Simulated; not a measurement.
# CaS (rocksalt structure)

Level of theory: DFT, r²SCAN, scalar-relativistic, no spin polarisation; plane waves to 500 eV with PAW datasets, 8×8×8 k-mesh, Gaussian smearing of 0.05 eV. The datasets are the program's generated set soft_2.

```yaml
crystal:
  lattice:
    - [0.00000, 2.84787, 2.84787]
    - [2.84787, 0.00000, 2.84787]
    - [2.84787, 2.84787, 0.00000]
  atoms:
    - { symbol: Ca, position: [0.50000, 0.50000, 0.50000] }
    - { symbol: S, position: [0.00000, 0.00000, 0.00000] }
```

The start was a prototype's sites filled with these elements; the Crystallography Open Database holds the compound in this structure.

The cell is relaxed to zero pressure at this level.

The cell has space group Fm-3m (read at 0.01 Å). In it the stress is 0.00, 0.00, 0.00, 0.00, 0.00, 0.00 GPa and the largest force component 0.000 eV/Å. Each change below starts from this cell, without further relaxation. Stress is in GPa, positive in compression, in the order xx, yy, zz, yz, xz, xy; energies are counted from the cell above.

Q: One atom was moved along a Cartesian axis, and these forces appeared. Which atom, and about how far?
```tsv
atom	Fx (eV/Å)	Fy	Fz
Ca1	0.000	0.000	-0.783
S2	0.000	0.000	0.783
```

A: Atom 1 (Ca) is moved by 0.20 Å along z; the energy changes by 73.3 meV per cell. Moving the other atom the opposite way is the same thing.

Q: What stress follows from an engineering strain of 3 % in xz, atoms carried along?

A: 0.02, -0.03, 0.02, 0.00, -1.09, 0.00 GPa; the energy changes by 4.7 meV per cell. The gap on the mesh goes from 2.80 eV to 2.71 eV.
The change of the stress over the strain gives a clamped-atom stiffness of about 36 GPa for this component.
In a harmonic crystal the energy would rise by V(½Cε² − σ₀ε), with σ₀ the stress of the unstrained cell, = 4.7 meV, which matches.

Q: All atoms and the cell are disturbed at random:
```
CELL_PARAMETERS angstrom
0.00010 2.90082 2.85444
2.81254 0.03929 2.81526
2.83314 2.88223 0.01869
ATOMIC_POSITIONS crystal
Ca 0.50508 0.49255 0.49037
S 0.99492 0.00745 0.00963
```
Give the energy change, the stress and the forces.

A: 26.1 meV per cell; stress 2.02, -0.69, 1.10, -0.73, 0.23, -0.29 GPa. The gap on the mesh goes from 2.80 eV to 2.74 eV.
```
atom  Fx (eV/Å)      Fy      Fz
 Ca1      0.387   0.079   0.049
  S2     -0.386  -0.079  -0.049
```

Semilocal functionals underestimate band gaps, commonly by a third or more.

The restoring force on displaced Ca reflects the balance in an ionic rocksalt crystal between Coulomb attraction and short-range closed-shell repulsion. The energy of 73.3 meV lies slightly below half the product of final force and displacement, so the well stiffens away from its minimum, as expected when ions are pushed into their neighbours' repulsive walls. Because both sublattices move rigidly against each other, this probes the zone-centre transverse optical mode.

Every ion sits at an inversion centre, which a homogeneous strain preserves. Shear therefore induces no internal displacement, and the clamped-atom stiffness of about 36 GPa is also the relaxed-ion value. The narrowing of the gap under shear probably comes largely from lifting the degeneracy of the sulfur p states at the valence-band top, with a possible contribution from shifts of the Ca d-derived conduction states. The longitudinal optical frequency doesn't follow from these forces alone, since it also requires the Born charges and electronic dielectric screening.

Cost: 4 timed runs behind this (r2SCAN single point; inputs of 2 atoms) took 3.8 to 13 s of wall time each, on 2 threads of Arm Neoverse V2. Launch command: `dft run input.yaml --threads 2 --pin off --max-ram 2662MiB --backend cpu --events-out ev --progress --plain --runs-dir out`. The hosts were shared with other jobs. The program was a development build.
